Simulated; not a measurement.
**TaC: frozen-core PAW against all-electron methods**

```yaml
crystal:
  lattice:
    - [0.00000, 2.41472, 2.41472]
    - [2.41472, 0.00000, 2.41472]
    - [2.41472, 2.41472, 0.00000]
  atoms:
    - { symbol: Ta, position: [0.00000, 0.00000, 0.00000] }
    - { symbol: C, position: [0.25000, 0.25000, 0.25000] }
```

Atom numbers follow the list: Ta1, C2.

The structure comes from a relaxation in the same program, started in the zincblende type, and has space group F-43m. Whether it is a known phase or the ground state wasn't checked.

Spin polarisation is left out, and whether a magnetic state lies lower isn't shown here.

Spin–orbit coupling is left out, though it moves levels of the heavy atoms by tenths of an eV or more.

Levels of theory: DFT, PBE, PAW with the program's default frozen-core files, scalar-relativistic; DFT, PBE, all-electron LAPW, scalar-relativistic.

For PAW: a Γ-centred 12×12×12 k mesh, Fermi–Dirac smearing of 0.03 eV, cutoff 420 eV, no spin polarisation. LAPW targets a basis error of 1 meV/atom. The runs share mesh, smearing and spin set-up. Plane-wave (PAW) pressures include the program's estimate of the Pulay term.

Stress and pressure are positive in compression.

Levels count from the Fermi level.

PAW results:

| quantity | PAW |
| --- | --- |
| pressure (GPa) | 0.00 |
| highest filled level at L (eV) | -3.812 |
| lowest empty level at L (eV) | 2.141 |
| highest filled level at K (eV) | -1.324 |
| lowest empty level at K (eV) | 1.806 |
| highest filled level at U (eV) | -1.324 |
| lowest empty level at U (eV) | 1.806 |

(1) What does all-electron LAPW give for the same quantities?

Answers

(1) 
```tsv
quantity	LAPW
pressure (GPa)	-0.11
highest filled level at L (eV)	-3.809
lowest empty level at L (eV)	2.141
highest filled level at K (eV)	-1.323
lowest empty level at K (eV)	1.806
highest filled level at U (eV)	-1.323
lowest empty level at U (eV)	1.806
```

Timing: of two timed runs behind this (inputs of 2 atoms), the shorter took 33 s of wall time and the longer 48 s, on one thread (processor not recorded). The program was a development build.
